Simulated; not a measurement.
**Trial structures of CaGa4: starts and ends**

Level of theory: DFT PBE, scalar-relativistic, plane waves, PAW. Settings: cutoff 420 eV, Γ-centred meshes spaced at most about 0.3 Å⁻¹, and about 0.25 Å⁻¹ or finer for metals (2π included), Gaussian smearing. No spin polarisation in the final relaxations.

Each guess was relaxed in cell and atoms at zero pressure, within the symmetry of its start. Temperature and zero-point effects are left out. Coordination counts all near atoms (those within 1.25 times the shortest distance at each site; a plus sign parts nearer from farther groups; a slash parts the counts of unlike sites).

```json
{"guess": "1", "made from": "Co4H type", "start group": "P-3m1", "V start (Å³/atom)": "17.6", "end group": "?", "V end (Å³/atom)": "?", "coordination at the end": "?", "gap on mesh (eV)": "?", "E over the lowest end (meV/atom)": "?"}
{"guess": "2", "made from": "random cell", "start group": "P6/mmm", "V start (Å³/atom)": "23.0", "end group": "P6/mmm", "V end (Å³/atom)": "22.6", "coordination at the end": "Ca 12, Ga 4", "gap on mesh (eV)": "0", "E over the lowest end (meV/atom)": "0"}
{"guess": "3", "made from": "Fe4N type", "start group": "Pm-3m", "V start (Å³/atom)": "17.5", "end group": "Pm-3m", "V end (Å³/atom)": "35.0", "coordination at the end": "Ca 6, Ga 2/12+8", "gap on mesh (eV)": "0", "E over the lowest end (meV/atom)": "1007"}
{"guess": "4", "made from": "CrGa4 type", "start group": "Im-3m", "V start (Å³/atom)": "20.1", "end group": "Im-3m", "V end (Å³/atom)": "29.6", "coordination at the end": "Ca 8, Ga 2+6", "gap on mesh (eV)": "0", "E over the lowest end (meV/atom)": "694"}
```

Guess 1 as it starts:

Space group P-3m1 (No. 164). a = 3.162 Å, b = 3.162 Å, c = 10.166 Å, α = 90.00°, β = 90.00°, γ = 120.00°
```json
{"atom": "Ca", "site": "1a", "symmetry": "-3m.", "x": "0.0000", "y": "0.0000", "z": "0.0000"}
{"atom": "Ga", "site": "2d", "symmetry": "3m.", "x": "0.3333", "y": "0.6667", "z": "0.8659"}
{"atom": "Ga", "site": "2d", "symmetry": "3m.", "x": "0.3333", "y": "0.6667", "z": "0.3768"}
```

Q: Fill in the missing row: what does this guess relax into, and where does it rank?

A: It ends in space group P-3m1 (No. 164), with a = 3.502 Å, c = 10.668 Å, 22.7 Å³/atom and no gap. It lies 238 meV/atom over the lowest end, above guess 2 and below guess 4. Counting all near atoms, this end has Ca 6+6, Ga 3+3/6 and the lowest (guess 2) has Ca 12, Ga 4.

```yaml
crystal:
  lattice:
    - [3.50163, 0.00000, 0.00000]
    - [-1.75081, 3.03250, 0.00000]
    - [0.00000, 0.00000, 10.66758]
  atoms:
    - { symbol: Ca, position: [0.00000, 0.00000, 0.00000] }
    - { symbol: Ga, position: [0.33333, 0.66667, 0.77252] }
    - { symbol: Ga, position: [0.33333, 0.66667, 0.40816] }
    - { symbol: Ga, position: [0.66667, 0.33333, 0.22748] }
    - { symbol: Ga, position: [0.66667, 0.33333, 0.59184] }
```

The zero of energy is the elements' standard structures at the same level; no fitted shifts are applied.

Q: Is the lowest end bound against the elements?

A: Yes: its formation energy is −0.27 eV/atom. It lies below the elements, which doesn't yet make it stable against other compounds or structures.

Cells relaxed within their symmetry can be saddle points. A lower structure may well exist outside this small set. Some types were kept out of the candidates beforehand, so the set may lack a known form.

Time and hardware: 4 of the runs behind this (PBE cell relaxation; inputs of 5 atoms) took 43 to 86 s of wall time each, on one thread of Arm Neoverse V1. Launch command: `dft run input.yaml --threads 1 --pin off --max-ram 2560MiB --backend cpu --events-out ev --progress --plain --runs-dir out`. The hosts were shared with other jobs. The program was a development build.
